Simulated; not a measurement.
All numbers below come from an electronic-structure code, DFT PBE, scalar-relativistic, plane waves, PAW. Cutoff 420 eV, Γ-centred meshes of about 0.25 Å⁻¹ or finer for metals and 0.3 Å⁻¹ for insulators (2π included), Gaussian smearing. No spin polarisation.

A search over trial structures of WCl gave this relaxed cell.

```
CELL_PARAMETERS angstrom
2.75072 -1.58782 0.00000
2.75072 1.58782 0.00000
-0.10316 0.00000 9.61458
ATOMIC_POSITIONS crystal
W 0.66924 0.66924 0.59604
W 0.33076 0.33076 0.40396
Cl 0.33939 0.33939 0.78513
Cl 0.66061 0.66061 0.21487
```

Task: Is this structure dynamically stable?

Result: As far as tested, yes. The phonons at Γ show no imaginary mode. (Phonon run: 12×12×4 k mesh, Gaussian smearing of 0.10 eV.) After random moves of the atoms it relaxes back. Other q points weren't tested. The optical modes at Γ run from 102 to 283 cm⁻¹. Around W lie 3 Cl at 2.58 Å and 3 W at 2.60–2.61 Å; Cl is surrounded by 3 W at 2.58 Å.

No dispersion correction is applied, so the spacing and binding between layers, chains or molecules are poorly described. These runs have no spin–orbit coupling, which can matter for W. Phonons of metals hang on the k mesh and the smearing.

Wall time of the runs, where recorded: PBE cell relaxation (4 atoms), 2.1 min on 4 threads; PBE phonon run, 2.3 min on 3 threads. They ran on Arm Neoverse V2. Each time covers all that its run computed. The hosts were shared with other jobs. The program was a development build.
